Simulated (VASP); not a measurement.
# Co (Fd-3m) in VASP: notebook, part 2 of 2

VASP 6.6.1. Earlier steps stand in the parts before.

## (3) Electric field gradients, PBE, collinear spin, typed start

INCAR reads:

```
  PREC = Accurate
  ENCUT = 520
  EDIFF = 1E-8
  ISMEAR = -1
  SIGMA = 0.05
  LREAL = F
  LASPH = T
  NELM = 150
  ALGO = Normal
  ISIF = 2
  LWAVE = F
  LCHARG = F
  ISPIN = 2
  MAGMOM = 2 2
  LORBIT = 11
  LMAXMIX = 4
  GGA = PE
  LEFG = T
  NBANDS = 20
```

KPOINTS reads:

```
regular mesh
0
Gamma
  12 12 12
```

POSCAR reads:

```
Co
1.0
    0.0000000000      2.5392919984      2.5392919984
    2.5392919984      0.0000000000      2.5392919984
    2.5392919984      2.5392919984      0.0000000000
Co
2
Direct
    0.0000000000      0.0000000000      0.0000000000
    0.2500000000      0.2500000000      0.2500000000
```

Potentials or basis: VASP PAW PBE potentials, release 64 (Co).

Run with:

```
cat potpaw_PBE.64/Co/POTCAR > POTCAR
mpirun -np 1 vasp_std > vasp.out
```

OUTCAR:

```text
PREC = Accurate
   ENCUT = 520
   EDIFF = 1E-8
   ISMEAR = -1
   LREAL = F
   LASPH = T
   NELM = 150
   ISIF = 2
   ISPIN = 2
   LORBIT = 11
   GGA = PE

 ion  position               nearest neighbor table
   1  0.000  0.000  0.000-   2 2.20   2 2.20   2 2.20   2 2.20
   2  0.250  0.250  0.250-   1 2.20   1 2.20   1 2.20   1 2.20

  LATTYP: Found a face centered cubic cell.
 ALAT       =     5.0785839968

  Lattice vectors:

 A1 = (   0.0000000000,   2.5392919984,   2.5392919984)
 A2 = (   2.5392919984,   0.0000000000,   2.5392919984)
 A3 = (   2.5392919984,   2.5392919984,   0.0000000000)

Analysis of symmetry for initial positions (statically):
=====================================================================
 Subroutine PRICEL returns:
 Original cell was already a primitive cell.

 Routine SETGRP: Setting up the symmetry group for a
 face centered cubic supercell.

 Subroutine GETGRP returns: Found 48 space group operations
 (whereof 24 operations were pure point group operations)
 out of a pool of 48 trial point group operations.

The static configuration has the point symmetry T_d .
 The point group associated with its full space group is O_h .

Analysis of symmetry for dynamics (positions and initial velocities):
=====================================================================
 Subroutine PRICEL returns:
 Original cell was already a primitive cell.

 Routine SETGRP: Setting up the symmetry group for a
 face centered cubic supercell.

 Subroutine GETGRP returns: Found 48 space group operations
 (whereof 24 operations were pure point group operations)
[... 1290 lines left out ...]
  -------------------------------------------------------------------------------------
  Total       -0.1191388     -0.1191388     -0.1191388     -0.0000000     -0.0000000      0.0000000
  in kB       -5.8290237     -5.8290237     -5.8290237     -0.0000000     -0.0000000      0.0000000
  external PRESSURE =      -5.8290237 kB  Pullay stress =       0.0000000 kB

 VOLUME and BASIS-vectors are now :
 -----------------------------------------------------------------------------
  energy-cutoff  :      520.00
  volume of cell :       32.75
      direct lattice vectors                 reciprocal lattice vectors
     0.000000000  2.539291998  2.539291998    -0.196905279  0.196905279  0.196905279
     2.539291998  0.000000000  2.539291998     0.196905279 -0.196905279  0.196905279
     2.539291998  2.539291998  0.000000000     0.196905279  0.196905279 -0.196905279

 POSITION                                       TOTAL-FORCE (eV/Angst)
 -----------------------------------------------------------------------------------
      0.00000      0.00000      0.00000         0.000000      0.000000      0.000000
      1.26965      1.26965      1.26965        -0.000000     -0.000000     -0.000000
 -----------------------------------------------------------------------------------
    total drift:                                0.000000      0.000000      0.000000

  FREE ENERGIE OF THE ION-ELECTRON SYSTEM (eV)
  ---------------------------------------------------
  free  energy   TOTEN  =       -11.5192505696 eV

  energy  without entropy=      -11.5032839706  energy(sigma->0) =      -11.51126727

 Electric field gradients (V/A^2)
---------------------------------------------------------------------
 ion       V_xx      V_yy      V_zz      V_xy      V_xz      V_yz
---------------------------------------------------------------------
   1       0.000    -0.000     0.000     0.001     0.001     0.001
   2       0.000    -0.000     0.000     0.001     0.001     0.001
---------------------------------------------------------------------

 Electric field gradients after diagonalization (V/A^2)
 (convention: |V_zz| > |V_xx| > |V_yy|)
----------------------------------------------------------------------
 ion       V_xx      V_yy      V_zz     asymmetry (V_yy - V_xx)/ V_zz
----------------------------------------------------------------------
   1      -0.001    -0.001     0.001       0.000
   2      -0.001    -0.001     0.001       0.000
----------------------------------------------------------------------

           NMR quadrupolar parameters

 Cq : quadrupolar parameter    Cq=e*Q*V_zz/h
 eta: asymmetry parameters     (V_yy - V_xx)/ V_zz
 Q  : nuclear electric quadrupole moment in mb (millibarn)
----------------------------------------------------------------------
 ion       Cq(MHz)       eta       Q (mb)
----------------------------------------------------------------------
   1       0.000       0.000       1.000
   2       0.000       0.000       1.000
----------------------------------------------------------------------

 total charge

# of ion       s       p       d       tot
------------------------------------------
    1        0.532   0.346   7.313   8.191
    2        0.532   0.346   7.313   8.191
--------------------------------------------------
tot          1.064   0.693  14.625  16.382

 magnetization (x)

# of ion       s       p       d       tot
------------------------------------------
    1       -0.029  -0.012   1.757   1.716
    2       -0.029  -0.012   1.757   1.716
--------------------------------------------------
tot         -0.058  -0.025   3.515   3.432
```

OSZICAR:

```text
N       E                     dE             d eps       ncg     rms          rms(c)
DAV:   1     0.977374844510E+02    0.97737E+02   -0.77900E+03  5784   0.107E+03
DAV:   2    -0.763006203477E+01   -0.10537E+03   -0.94331E+02  5836   0.208E+02
DAV:   3    -0.125795623009E+02   -0.49495E+01   -0.47502E+01  6508   0.578E+01
DAV:   4    -0.126668084801E+02   -0.87246E-01   -0.87143E-01  7364   0.683E+00
DAV:   5    -0.126693855204E+02   -0.25770E-02   -0.25767E-02  6816   0.106E+00    0.111E+01
DAV:   6    -0.122129601083E+02    0.45643E+00   -0.90446E+00  6776   0.499E+01    0.874E+00
DAV:   7    -0.115069608092E+02    0.70600E+00   -0.21859E+00  6900   0.231E+01    0.339E+00
DAV:   8    -0.115252555330E+02   -0.18295E-01   -0.35751E-02  7308   0.148E+00    0.182E+00
DAV:   9    -0.115134447400E+02    0.11811E-01   -0.13333E-02  7056   0.138E+00    0.961E-01
DAV:  10    -0.115168429644E+02   -0.33982E-02   -0.10984E-03  6920   0.393E-01    0.613E-01
DAV:  11    -0.115192132930E+02   -0.23703E-02   -0.13383E-03  7476   0.524E-01    0.484E-02
DAV:  12    -0.115192450777E+02   -0.31785E-04   -0.13684E-04  6092   0.860E-02    0.400E-02
DAV:  13    -0.115192507267E+02   -0.56490E-05   -0.33195E-06  6780   0.143E-02    0.144E-02
DAV:  14    -0.115192507001E+02    0.26578E-07   -0.23344E-06  6872   0.126E-02    0.513E-03
DAV:  15    -0.115192504063E+02    0.29378E-06   -0.20053E-07  7136   0.557E-03    0.264E-03
DAV:  16    -0.115192505706E+02   -0.16428E-06   -0.24007E-08  6392   0.241E-03    0.275E-04
DAV:  17    -0.115192505696E+02    0.10452E-08   -0.20508E-09  3300   0.401E-04
   1 F= -.11519251E+02 E0= -.11511267E+02  d E =-.159666E-01  mag=     3.4454
```

stdout:

```text
POSCAR found type information on POSCAR Co
 POSCAR found :  1 types and       2 ions
 scaLAPACK will be used
 LDA part: xc-table for (Slater+PW92), standard interpolation
 POSCAR, INCAR and KPOINTS ok, starting setup
 FFT: planning ... GRIDC
 FFT: planning ... GRID_SOFT
 FFT: planning ... GRID
 WAVECAR not read
 entering main loop
ion   1

ion   2
```

Wall time 62 s (1 thread of Intel Xeon 6975P-C (Granite Rapids), shared host); peak memory 0.21 GiB.

Results:

```
Free energy                                           : -11.5193 eV
Pressure                                              : -0.6 GPa
Band gap on the k mesh                                : none (metal or under the smearing width)
Net moment                                            : 3.45 μB per cell
Site moments                                          : Co +1.72 μB
Valence electrons inside the program's atomic spheres : Co 8.19
```

Levels at points of the mesh, in eV from the Fermi level:
Spin up:
```csv
k point,band 9,band 10,band 11,band 12,band 13,band 14
"(0.00, 0.00, 0.00)",-1.59,-0.65,-0.65,12.18,12.18,12.18
"(0.50, 0.00, 0.00)",-1.34,-0.71,-0.71,0.70,8.88,8.88
"(0.50, 0.50, 0.00)",-0.55,-0.55,1.22,1.22,4.62,4.62
```
Spin down:
```csv
k point,band 4,band 5,band 6,band 7,band 8,band 9,band 10,band 11
"(0.00, 0.00, 0.00)",-1.70,-1.68,-1.68,0.02,0.02,0.02,1.44,1.44
"(0.50, 0.00, 0.00)",-1.65,-1.60,-1.60,-1.10,0.57,0.57,1.14,1.14
"(0.50, 0.50, 0.00)",-1.57,-1.37,-1.37,-0.07,-0.07,1.28,1.28,2.46
```

Electric field gradients, principal values (V/Å²):
```
atom     Vxx     Vyy    Vzz
1 Co  -0.001  -0.001  0.001
2 Co  -0.001  -0.001  0.001
```

## (4) Electric field gradients, PBE, collinear spin, typed start (volume scaled by 1.06, PAW files)

INCAR reads:

```
SYSTEM = Co
PREC     = Accurate       ! precision mode
ENCUT    = 520            ! plane-wave cutoff, eV
EDIFF    = 1E-8           ! SCF threshold, eV
ISMEAR   = -1             ! smearing method
SIGMA    = 0.05           ! smearing width, eV
LREAL    = .FALSE.        ! projectors in reciprocal space
LASPH    = .TRUE.         ! aspherical terms in the spheres
NELM     = 150            ! most SCF steps
ALGO     = Fast           ! electronic algorithm
ISIF     = 2              ! what is computed and relaxed
LWAVE    = .FALSE.        ! write WAVECAR
LCHARG   = .FALSE.        ! write CHGCAR
ISPIN    = 2              ! spin polarisation
MAGMOM   = 2 2            ! initial moments
LORBIT   = 11             ! projections on sites
LMAXMIX  = 4              ! l up to which the mixer works
GGA      = PE             ! functional
LEFG     = .TRUE.       
NBANDS   = 20             ! bands
```

KPOINTS reads:

```
regular mesh
0
G
  12 12 12
  0 0 0
```

POSCAR reads:

```
Co
1.0
    0.0000000000      2.5890946815      2.5890946815
    2.5890946815      0.0000000000      2.5890946815
    2.5890946815      2.5890946815      0.0000000000
Co
2
Direct
    0.0000000000      0.0000000000      0.0000000000
    0.2500000000      0.2500000000      0.2500000000
```

Potentials or basis: VASP PAW PBE potentials, release 64 (Co).

Run with:

```
cat potpaw_PBE.64/Co/POTCAR > POTCAR
mpirun -np 1 vasp_std > vasp.out
```

OUTCAR:

```text
SYSTEM = Co
   PREC = Accurate
   ENCUT = 520
   EDIFF = 1E-8
   ISMEAR = -1
   LREAL = .FALSE.
   LASPH = .TRUE.
   NELM = 150
   ISIF = 2
   ISPIN = 2
   LORBIT = 11
   GGA = PE

 ion  position               nearest neighbor table
   1  0.000  0.000  0.000-   2 2.24   2 2.24   2 2.24   2 2.24
   2  0.250  0.250  0.250-   1 2.24   1 2.24   1 2.24   1 2.24

  LATTYP: Found a face centered cubic cell.
 ALAT       =     5.1781893630

  Lattice vectors:

 A1 = (   0.0000000000,   2.5890946815,   2.5890946815)
 A2 = (   2.5890946815,   0.0000000000,   2.5890946815)
 A3 = (   2.5890946815,   2.5890946815,   0.0000000000)

Analysis of symmetry for initial positions (statically):
[... 1351 lines left out ...]
 (convention: |V_zz| > |V_xx| > |V_yy|)
----------------------------------------------------------------------
 ion       V_xx      V_yy      V_zz     asymmetry (V_yy - V_xx)/ V_zz
----------------------------------------------------------------------
   1       0.001     0.001    -0.002       0.000
   2       0.001     0.001    -0.002       0.000
----------------------------------------------------------------------

           NMR quadrupolar parameters

 Cq : quadrupolar parameter    Cq=e*Q*V_zz/h
 eta: asymmetry parameters     (V_yy - V_xx)/ V_zz
 Q  : nuclear electric quadrupole moment in mb (millibarn)
----------------------------------------------------------------------
 ion       Cq(MHz)       eta       Q (mb)
----------------------------------------------------------------------
   1      -0.000       0.000       1.000
   2      -0.000       0.000       1.000
----------------------------------------------------------------------

 total charge

# of ion       s       p       d       tot
------------------------------------------
    1        0.514   0.317   7.282   8.113
    2        0.514   0.317   7.282   8.113
--------------------------------------------------
tot          1.028   0.634  14.565  16.227

 magnetization (x)

# of ion       s       p       d       tot
------------------------------------------
    1       -0.029  -0.016   1.793   1.748
    2       -0.029  -0.016   1.793   1.748
--------------------------------------------------
tot         -0.058  -0.032   3.586   3.496
```

OSZICAR:

```text
N       E                     dE             d eps       ncg     rms          rms(c)
DAV:   1     0.964129645504E+02    0.96413E+02   -0.77602E+03  5792   0.105E+03
DAV:   2    -0.777803193741E+01   -0.10419E+03   -0.92804E+02  5840   0.205E+02
DAV:   3    -0.125687534685E+02   -0.47907E+01   -0.45802E+01  6552   0.568E+01
[... 12 lines left out ...]
RMM:  16    -0.114797026922E+02   -0.23401E-06   -0.61483E-07  8323   0.447E-03    0.131E-03
RMM:  17    -0.114797027274E+02   -0.35185E-07   -0.10754E-07  8099   0.184E-03    0.381E-04
RMM:  18    -0.114797027725E+02   -0.45110E-07   -0.16952E-08  5477   0.811E-04    0.155E-04
RMM:  19    -0.114797028027E+02   -0.30232E-07   -0.49028E-09  3820   0.528E-04    0.880E-05
RMM:  20    -0.114797028089E+02   -0.61837E-08   -0.24639E-09  3528   0.395E-04
   1 F= -.11479703E+02 E0= -.11471393E+02  d E =-.166201E-01  mag=     3.4891
```

stdout:

```text
POSCAR found type information on POSCAR Co
 POSCAR found :  1 types and       2 ions
 scaLAPACK will be used
 LDA part: xc-table for (Slater+PW92), standard interpolation
 POSCAR, INCAR and KPOINTS ok, starting setup
 FFT: planning ... GRIDC
 FFT: planning ... GRID_SOFT
 FFT: planning ... GRID
 WAVECAR not read
 entering main loop
 num prob RMM:  18    -0.114797027725E+02   -0.45110E-07   -0.16952E-08  5477   0.811E-04    0.155E-04
 num prob  num prob  num prob  num prob RMM:  19    -0.114797028027E+02   -0.30232E-07   -0.49028E-09  3820   0.528E-04    0.880E-05
 num prob  num prob  num prob  num prob  num prob  num prob  num prob RMM:  20    -0.114797028089E+02   -0.61837E-08   -0.24639E-09  3528   0.395E-04
ion   1

ion   2
```

It took 74 s on 1 thread of Intel Xeon 6975P-C (Granite Rapids), shared host; peak memory 0.21 GiB.

What came out:

```yaml
Free_energy: -11.4797 eV
Pressure: -5.6 GPa
Band_gap_on_the_k_mesh: none (metal or under the smearing width)
Net_moment: 3.49 μB per cell
Site_moments: Co +1.75 μB
Valence_electrons_inside_the_program's_atomic_spheres: Co 8.11
```

Levels at points of the mesh, in eV from the Fermi level:
Spin up:
```csv
k point,band 7,band 8,band 9,band 10,band 11,band 12,band 13,band 14,band 15,band 16
"(0.00, 0.00, 0.00)",-1.61,-1.61,-1.61,-0.77,-0.77,11.58,11.58,11.58,12.04,12.04
"(0.50, 0.00, 0.00)",-1.40,-1.40,-1.26,-0.81,-0.81,0.52,8.44,8.44,11.88,12.35
"(0.50, 0.50, 0.00)",-1.97,-1.97,-0.66,-0.66,1.06,1.06,4.45,4.45,9.19,9.19
```
Spin down:
```tsv
k point	band 5	band 6	band 7	band 8	band 9	band 10
(0.00, 0.00, 0.00)	-1.53	-1.53	0.03	0.03	0.03	1.34
(0.50, 0.00, 0.00)	-1.46	-1.46	-1.07	0.54	0.54	1.06
(0.50, 0.50, 0.00)	-1.36	-1.36	-0.05	-0.05	1.19	1.19
```

Electric field gradients, principal values (V/Å²):
```
atom    Vxx    Vyy     Vzz
1 Co  0.001  0.001  -0.002
2 Co  0.001  0.001  -0.002
```

## (5) Overview

| task | cell | k mesh for the DOS | occupations for the DOS | gap on the mesh (eV) | pressure (GPa) | moment (μB) |
| --- | --- | --- | --- | --- | --- | --- |
| density of states | as given | 18 × 18 × 18 | tetrahedron | - | - | 3.45 |
| electric field gradients | as given | - | - | none | -0.6 | 3.45 |
| electric field gradients | volume scaled by 1.06, PAW files | - | - | none | -5.6 | 3.49 |

Alike in all rows: level PBE; potentials or basis VASP PAW PBE potentials, release 64 (Co); spin collinear, typed start; k mesh 12 × 12 × 12; cutoff (eV) 520; smearing fermi-dirac 0.05 eV.

Caveats: tetrahedron occupations give inexact forces and stress in metals (some runs).

Absolute energies hang on the potentials; compare differences alone.
